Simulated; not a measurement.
**Y, bcc: geometry optimisation**

All numbers below come from DFT, revPBE, plane waves (420 eV) with PAW, scalar-relativistic. (PAW data from PBE, frozen cores regenerated.)

k-point mesh 11×11×11, Fermi-Dirac smearing 0.1 eV, no spin polarisation. Cell and atoms relax.

Starting structure:

```yaml
crystal:
  lattice:
    - [-2.0208580385, 2.0208580385, 2.0208580385]
    - [2.0208580385, -2.0208580385, 2.0208580385]
    - [2.0208580385, 2.0208580385, -2.0208580385]
  atoms:
    - { symbol: "Y", position: [0.0, 0.0, 0.0] }
hamiltonian:
  xc: revpbe
  pseudopotentials:
    kind: paw
    paw:
      "Y": "pseudopotentials/Y.paw"
basis:
  ecutwfc: 420
  fft_grid_basis: typed
kpoints:
  mp_grid: { grid: [11, 11, 11], shift: [0, 0, 0] }
magnetization:
  spin_polarized: false
scf:
  occupations: { method: fermi_dirac, width: 0.1 }
relax:
  max_steps: 60
  f_tol: 0.01
  cell: {}
```

Problem. What cell does the relaxation end in?

Solution. Im-3m with a = 4.085 Å; 34.09 Å³ per atom against 33.01 at the start (3.3 %).

Problem. How much energy does the relaxation gain?

Solution. 4.1 meV per atom.

Path of the relaxation (the plane waves are chosen anew near the end, which can shift the energy a little):

```
step  E − E(final) (meV/atom)  V (Å³/atom)  P (GPa)  max force (eV/Å)
   0                     4.11       33.012     1.24             0.000
   1                     0.08       33.965     0.14             0.000
   2                     0.03       34.092     0.00             0.000
   3                     0.00       34.092     0.00             0.000
```

Timing: the revPBE relaxation behind this took 1.7 s of wall time on 2 threads (processor not recorded). The program was a development build.
